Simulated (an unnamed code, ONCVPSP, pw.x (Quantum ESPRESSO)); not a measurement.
pw.x on diamond Sn: one setting changed

Potential: optimised norm-conserving Vanderbilt (ONCV), ONCVPSP 4.0.1.1 (patched build), PBEsol; core [Ar] 3d10, reference 4s2 4p6 4d10 5s2 5p0.5; waves: 4s+5s: rc 1.25 bohr, ncon 4, nbas 8, qcut 9.5 1/bohr, 2 projectors; 4p+5p: rc 1.75 bohr, ncon 4, nbas 8, qcut 8.9 1/bohr, 2 projectors; 4d: rc 1.70 bohr, ncon 4, nbas 9, qcut 9.1 1/bohr, 2 projectors, debl 2 Ha; local part: polynomial inside 0.95 bohr (lpopt 4, dvloc0 0 Ha); core correction: Teter function, fcfact 5, rcfact 1.75.

The reference run (k-mesh 8³, cutoffs 100/400 Ry, Fermi–Dirac 0.01 Ry, mixing_beta 0.4, conv_thr 1e-9, no spin) gives -0.02 GPa at 35.058 Å³/atom, where all-electron LAPW gives -0.01 GPa. This run, with its own iteration cap, changes tot_charge to -2, a wrong or extreme entry chosen on purpose.

```
&control
  calculation='scf', prefix='x', pseudo_dir='./', outdir='./tmp', tstress=.true., disk_io='none'
/
&system
  ibrav=0, nat=2, ntyp=1, ecutwfc=100, ecutrho=400, nbnd=33,
  occupations='smearing', smearing='fd', degauss=0.01, tot_charge=-2
/
&electrons
  conv_thr=1e-09, mixing_beta=0.4, electron_maxstep=70
/
ATOMIC_SPECIES
Sn 1.0 Sn.UPF
CELL_PARAMETERS angstrom
  0.00000000 3.27287219 3.27287219
  3.27287219 0.00000000 3.27287219
  3.27287219 3.27287219 0.00000000
ATOMIC_POSITIONS crystal
Sn 0.0000 0.0000 0.0000
Sn 0.2500 0.2500 0.2500
K_POINTS automatic
8 8 8 0 0 0
```

```bash
pw.x < Sn.scf.in > Sn.scf.out
```

How does the run end?

It converges in 11 iterations; the free energy moves by +10.13 eV/atom and the pressure by +67.71 GPa. The cell is charged against a uniform background, so energy and pressure depend on the zero of the potential and are not those of the crystal.

```
Message from routine setup:
     using ibrav=0 with symmetry is DISCOURAGED, use correct ibrav instead
     lattice parameter (alat)  =       8.7467  a.u.
     unit-cell volume          =     473.1662 (a.u.)^3
     number of electrons       =        46.00
     number of Kohn-Sham states=           33
     kinetic-energy cutoff     =     100.0000  Ry
     charge density cutoff     =     400.0000  Ry
     scf convergence threshold =      1.0E-09
     Exchange-correlation= PBESOL
     number of k points=    29  Fermi-Dirac smearing, width (Ry)=  0.0100
     iteration #  1     ecut=   100.00 Ry     beta= 0.40
     total energy              =    -909.85332835 Ry
     estimated scf accuracy    <      40.79771336 Ry
     iteration #  2     ecut=   100.00 Ry     beta= 0.40
     total energy              =    -922.47948611 Ry
     estimated scf accuracy    <       0.53527757 Ry
     iteration #  3     ecut=   100.00 Ry     beta= 0.40
     total energy              =    -922.49093539 Ry
     estimated scf accuracy    <       0.05858098 Ry
     iteration #  4     ecut=   100.00 Ry     beta= 0.40
     total energy              =    -922.51267838 Ry
     estimated scf accuracy    <       0.01241483 Ry
     iteration #  5     ecut=   100.00 Ry     beta= 0.40
     total energy              =    -922.51294369 Ry
     estimated scf accuracy    <       0.00142374 Ry
     iteration #  6     ecut=   100.00 Ry     beta= 0.40
     total energy              =    -922.51340213 Ry
     estimated scf accuracy    <       0.00007236 Ry
     iteration #  7     ecut=   100.00 Ry     beta= 0.40
     total energy              =    -922.51341763 Ry
     estimated scf accuracy    <       0.00000018 Ry
     iteration #  8     ecut=   100.00 Ry     beta= 0.40
     total energy              =    -922.51341758 Ry
     estimated scf accuracy    <       0.00000025 Ry
     iteration #  9     ecut=   100.00 Ry     beta= 0.40
     total energy              =    -922.51341766 Ry
     estimated scf accuracy    <       0.00000002 Ry
     iteration # 10     ecut=   100.00 Ry     beta= 0.40
     total energy              =    -922.51341765 Ry
     estimated scf accuracy    <          5.2E-09 Ry
     iteration # 11     ecut=   100.00 Ry     beta= 0.40
     the Fermi energy is    10.5162 ev
!    total energy              =    -922.51341766 Ry
     estimated scf accuracy    <          8.5E-11 Ry
     smearing contrib. (-TS)   =      -0.00768417 Ry
     The total energy is F=E-TS. E is the sum of the following terms:
     one-electron contribution =    -678.45499779 Ry
     hartree contribution      =     335.27525158 Ry
     xc contribution           =    -157.77691049 Ry
     ewald contribution        =    -421.54907678 Ry
     convergence has been achieved in  11 iterations
          total   stress  (Ry/bohr**3)                   (kbar)     P=      676.84
     Message from routine punch:
     Nothing written, as per user request (disk_io='none')
```

The run took about 4.9 min on one core of a shared host (Neoverse-N1, 64 threads, 124 GiB, load 60).

Quantum ESPRESSO was version 7.5.
